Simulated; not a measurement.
Crystal: CrN.

```xyz
4
Lattice="-1.4481 2.5082 2.8266 2.8962 0.0000 2.8266 1.4481 2.5082 0.0000" Properties=species:S:1:pos:R:3 pbc="T T T"
Cr    0.0000    0.0000    0.0000
Cr    1.4481    2.5082    2.8266
N     1.4481    0.8361    1.4133
N     2.8962    3.3443    4.2399
```

The cell comes from a database or a generator and needn't be the stable form of this composition.

The cell isn't the ideal one: another cell of the same crystal, with 4 atoms.

Program: an electronic-structure code. Alike in all runs: task single point; potentials or basis built-in PAW; cell another cell of the same crystal, with 4 atoms; k mesh 7 × 7 × 7; smearing gaussian 0.05 eV. Hardware: 2 threads of Intel(R) Xeon(R) Platinum 8488C (Sapphire Rapids), on a shared host.

Order these runs on this cell by their wall time, lowest first.
A. level r2SCAN+U; spin collinear, antiferromagnetic start; U Cr d U = 8 eV; cutoff (eV) 500; hubbard projectors ortho-atomic (the default); double counting fll (the default)
B. level LDA; spin collinear, antiferromagnetic start; cutoff (eV) 420
C. level r2SCAN+U; spin collinear, ferrimagnetic start; U Cr d U = 2 eV; cutoff (eV) 500; hubbard projectors ortho-atomic (the default); double counting fll (the default)

B (4.7 s), C (22 s), A (170 s).

Caveats: the magnetic or orbital state may not be the lowest (some runs).
